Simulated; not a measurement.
# Is this Ga3SbAs2 stable against decomposition?

All numbers below come from an electronic-structure code, DFT PBE, scalar-relativistic, plane waves, PAW. Settings: cutoff 420 eV, Γ-centred meshes spaced at most about 0.3 Å⁻¹, and about 0.25 Å⁻¹ or finer for metals (2π included), Gaussian smearing. No spin polarisation.

Formation energies are uncorrected and refer to the elements' standard structures at the same level.

Temperature and zero-point effects are left out. For metals, differences of a few meV/atom aren't resolved. These runs have no spin–orbit coupling, which can matter for Sb. The reference form of As is held partly by dispersion forces, which this level lacks.

The competitors are the elements and 8 reference phases of this chemical system (from databases or known types: Ga2SbAs, Ga3As, Ga3Sb, GaAs, GaSb, GaSb3, GaSbAs2, SbAs), relaxed at the same level; other known phases may be missing.

The candidate was reached from: Sb and As ordered on zinc blende sites.

```cif
data_structure
_symmetry_space_group_name_H-M 'P 1'
_symmetry_Int_Tables_number 1
_cell_length_a 9.3350
_cell_length_b 9.3350
_cell_length_c 9.3350
_cell_angle_alpha 154.152
_cell_angle_beta 154.152
_cell_angle_gamma 36.879
_cell_volume 154.41
loop_
_atom_site_label
_atom_site_type_symbol
_atom_site_fract_x
_atom_site_fract_y
_atom_site_fract_z
_atom_site_occupancy
Ga1 Ga 0.65884 0.65884 0.00000 1
Ga2 Ga 0.34116 0.34116 0.00000 1
Ga3 Ga 0.00000 0.00000 0.00000 1
Sb1 Sb 0.75000 0.25000 0.50000 1
As1 As 0.42062 0.92062 0.50000 1
As2 As 0.07938 0.57938 0.50000 1
```

Problem. Where does it stand against these competitors?

Solution. Not stable. Its formation energy is -0.265 eV/atom. The lowest competing mixture at this composition is this:

```tsv
phase	space group	source	share of atoms	ΔE_f (eV/atom)
GaAs	F-43m (No. 216)	COD	0.6667	-0.352
GaSb	F-43m (No. 216)	COD	0.3333	-0.166
```

The mixture lies at -0.290 eV/atom, and the candidate lies 25 meV/atom above it (26 meV/atom from unrounded values). The candidate matches no cell in the subsets of the Crystallography Open Database and the Materials Project at hand. Such a margin is small enough for a metastable phase. Whether it is a true minimum wasn't tested by phonons.
